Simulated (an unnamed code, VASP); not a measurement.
# Two plane-wave programs on Co

Contents of INCAR:

```
SYSTEM = Co
  ALGO = Normal
  EDIFF = 1E-7
  ENCUT = 520
  GGA = RP
  ISIF = 2
  ISMEAR = -1
  LASPH = .TRUE.
  LCHARG = .FALSE.
  LREAL = .FALSE.
  LWAVE = .FALSE.
  NBANDS = 10
  NELM = 100
  PREC = Accurate
  SIGMA = 0.1
```

Contents of KPOINTS:

```
k-points
0
G
  18 18 18
  0 0 0
```

Contents of POSCAR:

```
Co
1.0
   -1.4127277108      1.4127277108      1.4127277108
    1.4127277108     -1.4127277108      1.4127277108
    1.4127277108      1.4127277108     -1.4127277108
Co
1
Direct
    0.0000000000      0.0000000000      0.0000000000
```

Input for the unnamed code:

```yaml
crystal:
  lattice:
    - [-1.4127277108, 1.4127277108, 1.4127277108]
    - [1.4127277108, -1.4127277108, 1.4127277108]
    - [1.4127277108, 1.4127277108, -1.4127277108]
  atoms:
    - { symbol: Co, position: [0.0, 0.0, 0.0] }
hamiltonian:
  xc: rpbe
  pseudopotentials:
    kind: paw
    paw:
      Co: "pseudopotentials/Co.paw"
basis:
  ecutwfc: 420
  fft_grid_basis: typed
kpoints:
  mp_grid: { grid: [18, 18, 18], shift: [0, 0, 0] }
magnetization:
  spin_polarized: false
scf:
  occupations: { method: fermi_dirac, width: 0.1 }
  lower_state_search: "off"
output:
  stress: true
```

Alike in both runs: task single point; functional RPBE; k mesh 18 × 18 × 18; occupations fermi-dirac, width 0.1 eV; no spin polarisation.

|  | VASP | unnamed code |
| --- | --- | --- |
| version | VASP 6.6.1 | unnamed code |
| potentials or method | VASP PAW PBE potentials, release 64 (Co) | plane waves (420 eV) with PAW, scalar-relativistic |
| plane-wave cutoff (eV) | 520 | 420 |
| valence electrons in the cell | 9 | 17 |

```tsv
	VASP	unnamed code	unnamed code less VASP
pressure (GPa)	-8.0	-7.7	+0.32
```

The functional is the same, so the differences come from potentials, cutoffs and numerics. The two sets of potentials don't hold the same shells in valence.

Caveats: the PAW data sets were made with another functional, which shifts forces and pressure a little (VASP); the run has no spin polarisation. Spin polarisation is off, so any magnetic state and its effect on volume and gap are missing.

Cost of the runs:

- unnamed code: 1.1 s of wall time on 2 threads of an Arm Neoverse V1, started by `dft run input.yaml --threads 2 --pin off --max-ram 5120MiB --backend cpu --events-out ev --progress --plain --runs-dir out`.

Each run was timed once on a host shared with other jobs, which can slow it. A run may also have computed things that aren't shown. The unnamed code was a development build.
